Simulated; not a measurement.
## Cu, omega (AlB2-type): geometry optimisation

Computed with an electronic-structure code, DFT, RPBE, plane waves (420 eV) with PAW, scalar-relativistic. The PAW files were generated under PBE, with cores re-solved for the functional.

k-point mesh 9×9×13, Fermi-Dirac smearing 0.1 eV, no spin polarisation. Cell and atoms relax.

Starting structure:

```
Cu
1.0
     4.05627    0.00000    0.00000
    -2.02814    3.51283    0.00000
     0.00000    0.00000    2.48649
Cu
3
Direct
  0.00000 0.00000 0.00000
  0.33333 0.66667 0.50000
  0.66667 0.33333 0.50000
```

Task: The pressure at the start is 9.5 GPa. By how much does the volume change?

Result: From 11.81 to 12.63 Å³ per atom, 6.9 %. The final cell has a = 4.176 Å, c = 2.509 Å (c/a = 0.601).

Task: How much energy does the relaxation gain?

Result: 25.2 meV per atom.

Run time: the RPBE relaxation behind this (3 atoms in its input) took 19 s of wall time on 2 threads of Arm Neoverse V2. The host was shared with other jobs. The program was a development build.
